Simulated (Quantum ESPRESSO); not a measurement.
CuO:

```
Cu O
1.0
     2.83633    0.00000    0.00000
    -1.41816    2.45633    0.00000
     0.00000    0.00000    2.76811
Cu O
1 1
Direct
  0.00000 0.00000 0.00000
  0.66667 0.33333 0.50000
```

Measurements of this composition are mostly on another form, of space group No. 15.

Base run:

| Property | Result |
| --- | --- |
| Program | Quantum ESPRESSO 7.5 |
| Functional | LDA |
| Potentials or basis | SSSP 1.3 efficiency PBE |
| Cutoff | 748 eV |
| Density cutoff | 5987 eV |
| k mesh | 11 × 11 × 10 |
| Occupations | fermi-dirac, width 0.05 eV |
| Spin | no spin polarisation |
| Hubbard terms | Cu d U = 2 eV |

Its results: band gap on the k mesh none (metal or under the smearing width); pressure -15.0 GPa.

**Question.** The run is repeated on the same cell with these changes: hubbard terms from Cu d U = 2 eV to Cu d U = 4 eV. What comes out?

**Answer.** Band gap on the k mesh none (metal or under the smearing width); pressure -13.2 GPa.

Caveats: the potentials were made for another functional, which shifts forces and pressure; an odd number of electrons without spin polarisation forces a metal; a magnetic or distorted state may lie lower; the run has no spin polarisation; U without spin polarisation on a metal has little footing.

Two timed runs behind this (inputs of 2 atoms) needed 65 s of wall time each, on one thread of Intel Xeon Platinum 8259CL (Skylake/Cascade Lake). The hosts were shared with other jobs.
